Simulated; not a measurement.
# Trial structures of Tb2N: starts and ends

Computed with DFT PBE, scalar-relativistic, plane waves, PAW, and for the lanthanide a 4f-in-core norm-conserving potential. All cells share a 690 eV cutoff and Γ-centred k meshes spaced at most about 0.3 Å⁻¹ (about 0.25 or finer for metals, 2π included). No spin polarisation in the final relaxations.

Each guess was relaxed in cell and atoms at zero pressure, within the symmetry of its start. All energies are static (0 K, no zero-point motion). Coordination counts N atoms around Tb (those within 1.25 times the shortest such distance or 1.15 times the sum of covalent radii, 1.27 where that leaves under three; a slash parts the counts of unlike sites).

```
guess    made from  start group  V start (Å³/atom)                    end group  V end (Å³/atom)  coordination at the end  gap on mesh (eV)  E over the lowest end (meV/atom)
    1   ZnCl2 type     P4_2/nmc               21.1                     P4_2/nmc             25.6                     Tb 2                 0                               124
    2    PtO2 type        P-3m1               21.6  P-3m1 (anti-cadmium iodide)             21.4                     Tb 3                 0                                 0
    3  random cell       P4/mmm               22.0                            ?                ?                        ?                 ?                                 ?
    4   TmAu2 type       I4/mmm               19.5                       I4/mmm             19.3                     Tb 4                 0                               625
```

Guess 3 as it starts:

```
Tb N
1.0
     4.30889    0.00000    0.00000
     0.00000    4.30889    0.00000
     0.00000    0.00000    3.55636
Tb N
2 1
Cartesian
  0.0000 0.0000 1.7782
  2.1544 2.1544 0.0000
  2.1544 2.1544 1.7782
```

Problem. Predict the end of this guess and its energy over the lowest end.

Solution. It ends in space group P4/mmm (No. 123), with a = 3.538 Å, c = 4.830 Å, 20.2 Å³/atom and no gap. It lies 41 meV/atom over the lowest end, above guess 2 and below guess 1. Counting N atoms around Tb, this end has Tb 2/4 and the lowest (guess 2) has Tb 3.

```xyz
3
Lattice="3.5383 0.0000 0.0000 0.0000 3.5383 0.0000 0.0000 0.0000 4.8297" Properties=species:S:1:pos:R:3 pbc="T T T"
Tb    0.0000    0.0000    2.4148
Tb    1.7692    1.7692    0.0000
N     1.7692    1.7692    2.4148
```

Energies over the elements count from the elements' standard structures at the same level (N₂ as a molecule), with no fitted energy shifts.

Problem. Is the lowest end bound against the elements?

Solution. Yes: its formation energy is −0.99 eV/atom. It lies below the elements, which doesn't yet make it stable against other compounds or structures.

In P-3m1, P4/mmm, I4/mmm an odd number of valence electrons (the lanthanide is held trivalent, its 4f shell in the core) allows no gap without spin; another valence of the lanthanide, a larger cell or a magnetic state could open one. A magnetic state wasn't ruled out in cells without spin, among them P-3m1, P4/mmm, I4/mmm. With atoms moved at random, P4/mmm came back. Other cells relaxed within their symmetry can be saddle points. A lower structure may well exist outside this small set. Some structure types and database cells were kept out of the candidates from the start, so a known form may be missing.

The lanthanide is trivalent by construction, without f bands, f moments or other valences. The reference runs of the other elements, and any phases without the lanthanide, used 420 eV, which shifts energies against them by under 10 meV/atom. The lanthanide's reference is the lowest of its hcp, dhcp and fcc cells.

Run times: 4 of the runs behind this (PBE cell relaxation; inputs of 3 to 6 atoms) took 2.4 to 13 min of wall time each, on one thread of Intel Xeon at 2.5 GHz (Skylake/Cascade Lake). Launch command: `dft run input.yaml --threads 1 --pin off --max-ram 2560MiB --backend cpu --events-out ev --progress --plain --runs-dir out`. The hosts were shared, and the program was a development build.
